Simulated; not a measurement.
CaSe built on the zincblende prototype, relaxed with r2SCAN in a plane-wave code. It is cubic, F-43m (No. 216); conventional cell a = 6.559 Å, 35.27 Å³ an atom. Ca is surrounded by 4 Se at 2.84 Å; Se is surrounded by 4 Ca at 2.84 Å.

The axes x, y and z are those of this cell:
```
Ca Se
1.0
     0.00000    3.27956    3.27956
     3.27956    0.00000    3.27956
     3.27956    3.27956    0.00000
Ca Se
1 1
Direct
  0.00000 0.00000 0.00000
  0.25000 0.25000 0.25000
```

Unstrained: With PBE the valence top lies at Γ–K (0.72 of the way from Γ) and the conduction bottom at Γ, 3.202 eV higher; the smallest vertical gap, at Γ, is 3.300 eV. The r2SCAN gap is indirect, 3.698 eV (Γ–K (0.72 of the way from Γ) to Γ), below the direct gap of 3.790 eV at Γ. The HSE06 gap is indirect, 4.091 eV (Γ–K (0.67 of the way from Γ) to Γ), below the direct gap of 4.174 eV at Γ. Meshes: PBE 6×6×6, r2SCAN 6×6×6, HSE06 4×4×4. Strains are changes of length per length. After each strain the atoms were relaxed again with r2SCAN in this cell and within any symmetry left, so distortions that break it or need a larger cell weren't tested; points keep the names that they have in the unstrained zone. These are computed values for a spin-unpolarised cell that may be hypothetical; none is a measurement.

**Question.** Apply uniaxial -0.5 % along z, other directions held. How far does the gap move, against the unstrained cell?

**Answer.** PBE: the gap goes from 3.202 to 3.214 eV (+0.012 eV). r2SCAN: the gap goes from 3.698 to 3.710 eV (+0.012 eV). The r2SCAN energy rises by 0.1 meV an atom.

**Question.** Apply epitaxial +1.5 % in the xy plane, free normal strain -2.75 %. How far does the gap move, against the unstrained cell?

**Answer.** PBE: the gap goes from 3.202 to 3.151 eV (-0.051 eV); the edges go from Γ–K (0.72) → Γ to L → Γ. r2SCAN: the gap goes from 3.698 to 3.642 eV (-0.056 eV); the edges go from Γ–K (0.72) → Γ to L → Γ. The r2SCAN energy rises by 0.6 meV an atom.

**Question.** Estimate what isotropic -1.5 % on every length does to the gap.

**Answer.** PBE: the gap goes from 3.202 to 3.342 eV (+0.140 eV); the edges go from Γ–K (0.72) → Γ to Γ–K (0.78) → Γ. r2SCAN: the gap goes from 3.698 to 3.849 eV (+0.151 eV); the edges go from Γ–K (0.72) → Γ to Γ–K (0.78) → Γ. The r2SCAN energy rises by 8.2 meV an atom.

**Question.** Estimate what uniaxial -1.5 % along [111], other directions held does to the gap.

**Answer.** PBE: the gap goes from 3.202 to 3.230 eV (+0.028 eV); the edges go from Γ–K (0.72) → Γ to Γ–K (0.75) → Γ. r2SCAN: the gap goes from 3.698 to 3.728 eV (+0.030 eV); the edges go from Γ–K (0.72) → Γ to Γ–K (0.75) → Γ. The r2SCAN energy rises by 1.2 meV an atom.

**Question.** One strain changed the r2SCAN stress by xx +0.78, yy +0.78, zz +0.78, xy -0.39, xz -0.39, yz -0.39 GPa (compression positive) and the gap by -0.047 eV (r2SCAN). Which kind of strain was it, and roughly how large?

**Answer.** Epitaxial -2.5 % in the plane normal to [111], free normal strain +2.72 %. The pattern of the stress gives the kind; the size needs the stiffness, so it is an estimate.

The runs are scalar-relativistic, without spin-orbit coupling.

Where an edge lies off the special points, it is a point of the mesh or the k point where a search put PBE's edge or least direct gap, reused for the other functionals, whose own edges may lie a little apart.

The meshes of the hybrids are coarse, so their gaps aren't converged to the digits shown.

Wall-clock times with 2 atoms in the input: PBE single point (5 runs), 0.96 to 1.5 s each; r2SCAN single point (6 runs), 2.1 to 3.7 s each; HSE06 single point, 16 s. They ran on 4 threads of Arm Neoverse V1. Launch command: `dft run input.yaml --threads 4 --pin off --max-ram 4608MiB --backend cpu --events-out ev --progress --plain --runs-dir out`. This isn't a like-for-like benchmark. The hosts were shared, and the program was a development build.
